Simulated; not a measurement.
Hg2TeSe as one 4-atom ordering (R3m) on the zincblende lattice, relaxed with r2SCAN. It is trigonal, R3m (No. 160); conventional cell a = 4.517 Å, c = 22.087 Å, 32.52 Å³ an atom. Around Se lie 4 Hg at 2.67–2.73 Å; around Te lie 4 Hg at 2.81–2.84 Å; around Hg lie 3 Se at 2.73 Å and 1 Te at 2.84 Å; around Hg lie 1 Se at 2.67 Å and 3 Te at 2.81 Å.

```
Se Te Hg
1.0
     2.25837    1.30387    7.36234
    -2.25837    1.30387    7.36234
     0.00000   -2.60774    7.36234
Se Te Hg
1 1 2
Direct
  0.99952 0.99952 0.99952
  0.50081 0.50081 0.50081
  0.62938 0.62938 0.62938
  0.12029 0.12029 0.12029
```

The questions ask for values computed with a plane-wave code on this geometry. Note: simulated data, non-magnetic, for a generated structure that need not be the stable one.

**Question.** What gap does PBE give, and where are the band edges?

**Answer.** With PBE the bands overlap by 0.02 eV (counted from 1, band 36 peaks at Γ and band 37 bottoms out at Γ–T (0.20 of the way from Γ)): no gap.

**Question.** Estimate the gap with PBE+SOC on 6×6×6.

**Answer.** PBE+SOC gives a gap of zero: filled and empty bands touch at Γ–T (0.33 of the way from Γ).

**Question.** How does the gap change from PBE to r2SCAN (6×6×6)?

**Answer.** With r2SCAN the bands overlap by 0.01 eV (counted from 1, band 36 peaks at Γ and band 37 bottoms out at Γ–T (0.20 of the way from Γ)): no gap.

**Question.** What do these levels agree on?

**Answer.** No level opens a gap, but no hybrid is among them, and semilocal functionals can close a real gap.

Only the levels marked +SOC include spin-orbit coupling.

Where an edge lies off the special points, it is a point of the mesh or the k point where a search put PBE's edge or least direct gap, reused for the other functionals, whose own edges may lie a little apart; PBE's own value is read along its path and can be a few hundredths of an eV high.

Cost: 5 timed runs behind this (inputs of 4 atoms) took 20 to 77 s of wall time each (median 55 s), on 2 threads (processor not recorded). For example: PBE band structure, 20 s; r2SCAN single point, 23 s; PBE relaxation, 55 s; r2SCAN relaxation, 66 s. Launch command: `dft run input.yaml --threads 2 --pin off --max-ram 2211MiB --backend cpu --events-out ev --progress --plain --runs-dir out`. This isn't a like-for-like benchmark. The program was a development build.
